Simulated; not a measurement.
# Zincblende alloy of CdS and ZnS (16 of 32 Cd sites exchanged), 64 atoms

PAW, plane waves. PBEsol relaxation of volume and atoms (shape held) at the single k point (¼, ¼, ¼) without its symmetry partners; single points on the relaxed atoms at the Γ point alone, onto which points of the small cell's zone fold. Arrangement: quasirandom. No spin–orbit coupling unless named.

Relaxed structure:

```
CELL_PARAMETERS angstrom
11.17174 0.00000 0.00000
0.00000 11.17174 0.00000
0.00000 0.00000 11.17174
ATOMIC_POSITIONS crystal
Cd 0.99719 0.00052 0.00076
Cd 0.00066 0.00336 0.49976
Cd 0.98872 0.49989 0.00052
Cd 0.99894 0.49700 0.50147
Cd 0.50928 0.49759 0.00356
Cd 0.50403 0.49428 0.49699
Cd 0.25304 0.24129 0.00454
Cd 0.25054 0.76035 0.99936
Cd 0.75010 0.75291 0.50139
Cd 0.24949 0.49410 0.25763
Cd 0.24647 0.50334 0.74304
Cd 0.99431 0.24566 0.74646
Cd 0.99686 0.75487 0.25219
Cd 0.50560 0.24445 0.74860
Cd 0.50389 0.75550 0.24970
Cd 0.50341 0.75938 0.75009
Zn 0.50453 0.00292 0.00219
Zn 0.49993 0.00519 0.49771
Zn 0.25281 0.24103 0.49482
Zn 0.25095 0.75955 0.50187
Zn 0.74789 0.24635 0.00467
Zn 0.74686 0.24530 0.49496
Zn 0.75048 0.75296 0.99827
Zn 0.25594 0.00577 0.25527
Zn 0.25403 0.99794 0.74438
Zn 0.74422 0.00700 0.24718
Zn 0.74592 0.00102 0.75307
Zn 0.75043 0.48993 0.24684
Zn 0.75302 0.49913 0.75249
Zn 0.99421 0.24457 0.25329
Zn 0.99636 0.75490 0.74957
Zn 0.50537 0.24230 0.25205
S 0.12209 0.12133 0.14308
S 0.14034 0.12503 0.62547
S 0.12512 0.62445 0.12475
S 0.12042 0.64470 0.62091
S 0.62314 0.12598 0.12355
S 0.63316 0.11496 0.61553
S 0.64306 0.62615 0.12745
S 0.63084 0.61668 0.63354
S 0.38651 0.36486 0.13543
S 0.36748 0.36315 0.61595
S 0.37702 0.89448 0.12605
S 0.37387 0.88465 0.61534
S 0.86857 0.36157 0.13115
S 0.85674 0.37153 0.62195
S 0.85746 0.87766 0.12693
S 0.87320 0.88034 0.63907
S 0.38004 0.12565 0.37464
S 0.37752 0.10686 0.87324
S 0.36984 0.63469 0.38452
S 0.37775 0.62465 0.87606
S 0.86592 0.12756 0.36849
S 0.85792 0.12469 0.87646
S 0.86488 0.61481 0.36660
S 0.86767 0.63494 0.86666
S 0.12115 0.35391 0.37802
S 0.12357 0.37210 0.87628
S 0.13927 0.87864 0.37340
S 0.12308 0.87950 0.85813
S 0.63107 0.36378 0.36569
S 0.64204 0.37147 0.87514
S 0.62662 0.89319 0.37654
S 0.63128 0.88414 0.88512
```

(1) What are the mean bond lengths by pair (pairs within 1.2 times the sum of covalent radii, less contacts 15 % beyond the pair's median; cation–cation pairs of compounds aside; long ionic contacts are cut short by that bound)?

(2) What gap lies between the top filled and the lowest empty level in the single points?

Answers

(1) Cd–S 2.506 ± 0.009 Å (standard deviation, 64 bonds); S–Zn 2.338 ± 0.013 Å (standard deviation, 64 bonds).

(2) HSE06 2.67 eV (23 s on NVIDIA GB200).
